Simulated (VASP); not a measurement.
# Nb: self-consistent run

Nb, I4/mmm (no. 139), 1 atom in the cell. LDA; PAW potentials Nb_sv (LDA set).

What the run is for: energy.

## Input

INCAR:
```
SYSTEM = Nb
ADDGRID = .False.
ALGO = Normal
EDIFF = 1E-8
ENCUT = 620
GGA = CA
GGA_COMPAT = .False.
ISIF = 2
ISMEAR = 2
LASPH = .True.
LCHARG = .False.
LREAL = .False.
LWAVE = .False.
NBANDS = 25
NELM = 120
PREC = Accurate
SIGMA = 0.05
```

KPOINTS:
```
Automatic mesh
0
Gamma
  22 22 22
  0 0 0
```

POSCAR:
```
Nb
1.0
   -1.6639500000      1.6639500000      1.6889092500
    1.6639500000     -1.6639500000      1.6889092500
    1.6639500000      1.6639500000     -1.6889092500
Nb
1
Direct
    0.0000000000      0.0000000000      0.0000000000
```

Commands:
```
cat potpaw_LDA.64/Nb_sv/POTCAR > POTCAR
mpirun -np 1 vasp_std > vasp.out
```

## Result

- Pressure (GPa): -14.35
- Gap on the mesh (eV): 0.000
- Fermi level (eV): 10.444

VASP 6.6.1 took 132 s on 1 core (Intel Xeon 6975P-C (Granite Rapids)), a shared host.
